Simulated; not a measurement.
Na₃Cl, a known structure type with other elements, at an estimated volume

```
CELL_PARAMETERS angstrom
5.24396 0.04388 -0.04315
-2.58398 4.53698 -0.00548
-0.07617 -0.05514 9.12493
ATOMIC_POSITIONS crystal
Cl 0.30341 0.62963 0.23438
Cl 0.72419 0.37115 0.75140
Na 0.98294 0.01295 0.28858
Na 0.98314 0.99167 0.76766
Na 0.28536 0.68632 0.59865
Na 0.69243 0.30652 0.06881
Na 0.38518 0.63782 0.89933
Na 0.71689 0.37926 0.39734
```

Method: PBE, no spin polarisation; PAW, plane waves to 420 eV, 4×4×2 (shifted by 0, 0.5, 0.5 steps) mesh, fermi-dirac occupations (width 0.1 eV), atoms fixed.

Problem. Metal or insulator?

Solution. Counting bands on this mesh leaves a gap of 0.14 eV, but it is narrow, so a finer mesh and a narrower smearing would have to settle it.

Problem. Which atom feels the largest force, and which way?

Solution. The largest is on Na7: 0.84 eV/Å, components (-0.13, -0.08, 0.82). It makes 158° with the line to a nearest neighbour, Na5 at 2.82 Å, pointing away from it.

Problem. What does the stress say?

Solution. The pressure is 2.4 GPa (compression positive), so with the atoms held at these fractions the cell would first expand; the forces are large, so a full relaxation may end otherwise. The principal stresses 1.5, 2.6, 3.0 GPa differ, so its shape would change too.

Problem. What do density and ELF say about some of the short contacts?

Solution. Na–Na at 2.82 Å: least valence density 0.04 e/Å³ and ELF 0.05 there. Cl–Na at 2.84 Å: least valence density 0.08 e/Å³ and ELF 0.02 there. Both are smooth PAW fields, read partly inside the augmentation spheres.

Origin: a known structure type with other elements, at an estimated volume, so it need not be a known compound. Caveats: the k mesh is coarse if the cell is a metal; the gap is not wide against the smearing.

Timing: the run behind this (8 atoms in its input) took 16 s on one thread (processor not recorded). The program was a development build.
